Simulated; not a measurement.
An input and the part of its output that reports the observables at the nuclei.

The cell is a COD entry, relaxed with PBE at fixed cell and then changed (volume scaled by 0.94, ions relaxed).

```yaml
crystal:
  lattice:
    - [2.5225313329, 1.4563841441, 4.5274216897]
    - [-2.5225313329, 1.4563841441, 4.5274216897]
    - [0.0, -2.9127682881, 4.5274216897]
  atoms:
    - { symbol: Li, position: [0.2776613609, 0.2776613609, 0.2776613609] }
    - { symbol: Li, position: [0.7776613609, 0.7776613609, 0.7776613609] }
    - { symbol: Nb, position: [-0.0043676508, -0.0043676508, -0.0043676508] }
    - { symbol: Nb, position: [0.4956323492, 0.4956323492, 0.4956323492] }
    - { symbol: O, position: [0.1025696935, 0.3585438109, 0.7148927856] }
    - { symbol: O, position: [0.7148927856, 0.1025696935, 0.3585438109] }
    - { symbol: O, position: [0.3585438109, 0.7148927856, 0.1025696935] }
    - { symbol: O, position: [0.2148927856, 0.8585438109, 0.6025696935] }
    - { symbol: O, position: [0.8585438109, 0.6025696935, 0.2148927856] }
    - { symbol: O, position: [0.6025696935, 0.2148927856, 0.8585438109] }
kpoints:
  mp_grid: { grid: [7, 7, 7] }
scf:
  occupations: { method: fermi_dirac, width: 0.02 }
hamiltonian:
  xc: pbe
  pseudopotentials: { kind: paw }
output:
  forces: true
  stress: true
  populations: true
  efg:
    quadrupole_moments_barn: { Li: -0.0401, Nb: -0.32, O: -0.02558 }
    contact_densities: true
relax:
  f_tol: 0.02
  max_steps: 60
```

```sh
dft run input.yaml --threads 4 --pin off --max-ram 8192MiB --backend cpu --events-out ev --progress --plain --runs-dir out
```

The run relaxes the ions first, and the block belongs to the relaxed positions.

Of the output, the block on the nuclei alone is shown; the set-up, the SCF iterations, energies, forces and stress are cut. One atom of each set with nearly equal values is shown.

```
--- PAW observables at the nuclei: V_zz in 10²¹ V/m², potentials from the cell's mean, atoms counted from 1 ---
  atom   1  Li V_zz =    +0.062995   η = 0.0000   by run symmetry: allowed   C_q = -0.0611 MHz
            electrostatic potential = -173.613373 V   contact ρ = 94.533263 e/Å³
  atom   3  Nb V_zz =    +4.387158   η = 0.0000   by run symmetry: allowed   C_q = -33.9459 MHz
            electrostatic potential = -6134.107389 V   contact ρ = 540935.912719 e/Å³
  atom   5  O  V_zz =    -2.034980   η = 0.9721   by run symmetry: allowed   C_q = +1.2587 MHz
            electrostatic potential = -625.154912 V   contact ρ = 2157.307363 e/Å³
```

The relaxation (5 steps) took 24 s of wall time (83 s of CPU time) and 0.62 GiB at its peak, on 4 threads of Intel Xeon Platinum 8259CL CPU @ 2.50GHz (Skylake/Cascade Lake) (x86_64; 16 cores open to the job, memory cap 8.0 GiB, no GPU), a shared host with a load of 0.6 a core.

Without spin–orbit coupling (the program notes it for Nb) the gradients can shift by some per cent, and by up to a factor of two, as the program warns. With these PAW files V_zz is typically within 2 to 3 % of all-electron values, but misses above 10 % occur on Li. At this changed cell the PBE pressure is 11 GPa.
